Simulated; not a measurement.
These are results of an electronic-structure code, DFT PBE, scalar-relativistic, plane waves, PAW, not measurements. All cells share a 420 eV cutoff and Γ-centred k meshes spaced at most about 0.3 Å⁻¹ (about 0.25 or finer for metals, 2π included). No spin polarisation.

All energies are static (0 K, no zero-point motion).

Compare these two cells of ZnCd₂O₃, each relaxed at this level.

A.

```
CELL_PARAMETERS angstrom
3.25862 0.00000 0.00000
-1.62931 2.82205 0.00000
0.00000 0.00000 8.06699
ATOMIC_POSITIONS crystal
Zn 0.00000 0.00000 0.00000
Cd 0.33333 0.66667 0.67626
Cd 0.66667 0.33333 0.32374
O 0.66667 0.33333 0.85570
O 0.00000 0.00000 0.50000
O 0.33333 0.66667 0.14430
```

B.

```
CELL_PARAMETERS angstrom
-1.65408 1.65408 6.87332
1.65408 -1.65408 6.87332
1.65408 1.65408 -6.87332
ATOMIC_POSITIONS crystal
Zn 0.00000 0.00000 0.00000
Cd 0.66420 0.66420 0.00000
Cd 0.33580 0.33580 0.00000
O 0.15620 0.15620 0.00000
O 0.84380 0.84380 0.00000
O 0.50000 0.50000 0.00000
```

Question: Which would you expect to be lower, and how large is the difference?

Answer: A is lower, by 25 meV/atom. A has Zn and Cd ordered on rock salt sites, space group P-3m1 (No. 164), 12.4 Å³/atom and no gap on its mesh; B has Zn and Cd ordered on rock salt sites, space group I4/mmm (No. 139), 12.5 Å³/atom and no gap. In A, Zn is surrounded by 6 O at 2.21 Å; Cd has 6 O at 2.36–2.37 Å; around O on a site of symmetry 3m lie 3 Zn at 2.21 Å and 3 Cd at 2.37 Å; 1 more site not described. In B, Zn has 2 O at 2.15 Å and 4 O at 2.34 Å; Cd has 6 O at 2.26–2.47 Å; O on a site of symmetry 4mm is surrounded by 1 Zn at 2.15 Å and 5 Cd at 2.34–2.47 Å; 1 more site not described. Both come from invented guesses.

For metals, differences of a few meV/atom aren't resolved. The zero gap of P-3m1, I4/mmm may come from the functional, which often closes small gaps. Cells relaxed within their symmetry can be saddle points.
